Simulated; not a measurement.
The calculation used DFT PBE, scalar-relativistic, plane waves, PAW. Settings: cutoff 420 eV, Γ-centred meshes spaced at most about 0.3 Å⁻¹, and about 0.25 Å⁻¹ or finer for metals (2π included), Gaussian smearing. No spin polarisation.

All energies are static (0 K, no zero-point motion).

Two forms of Si₃Sn were relaxed alike.

A.

```
CELL_PARAMETERS angstrom
4.06034 0.00000 0.00000
0.00000 4.06034 0.00000
0.00000 0.00000 5.79705
ATOMIC_POSITIONS crystal
Si 0.50000 0.00000 0.22469
Si 0.00000 0.50000 0.77531
Si 0.50000 0.50000 0.00000
Sn 0.00000 0.00000 0.50000
```

B.

```
CELL_PARAMETERS angstrom
-2.69543 2.69543 2.69543
2.69543 -2.69543 2.69543
2.69543 2.69543 -2.69543
ATOMIC_POSITIONS crystal
Si 0.00000 0.50000 0.50000
Si 0.50000 0.00000 0.50000
Si 0.50000 0.50000 0.00000
Sn 0.00000 0.00000 0.00000
```

Task: Which would you expect to be lower, and how large is the difference?

Result: A is lower, by 0.34 eV/atom. A has Si and Sn ordered on diamond sites, space group P-4m2 (No. 115), 23.9 Å³/atom and a gap of 0.22 eV on its mesh; B has space group Im-3m (No. 229), 19.6 Å³/atom and no gap. Counting Si atoms around Sn (those within 1.25 times the shortest such distance or 1.15 times the sum of covalent radii, 1.27 where that leaves under three), A has Sn 4 and B has Sn 6. The lower one is the more open, so pressure narrows the difference. Even the lower one lies +0.13 eV/atom against the reference forms of the elements (uncorrected), so neither is stable at this level. In A, Si on a site of symmetry 2mm is surrounded by 2 Si at 2.41 Å and 2 Sn at 2.58 Å; Si on a site of symmetry -4m2 is surrounded by 4 Si at 2.41 Å; around Sn lie 4 Si at 2.58 Å. In B, Si has 2 Sn at 2.70 Å and 4 Si at 2.70 Å; around Sn lie 6 Si at 2.70 Å. Both come from invented guesses. Shaken at random and relaxed again, A came back.

Kohn–Sham gaps at this level usually fall short of measured ones. Cells without such a test can be saddle points.
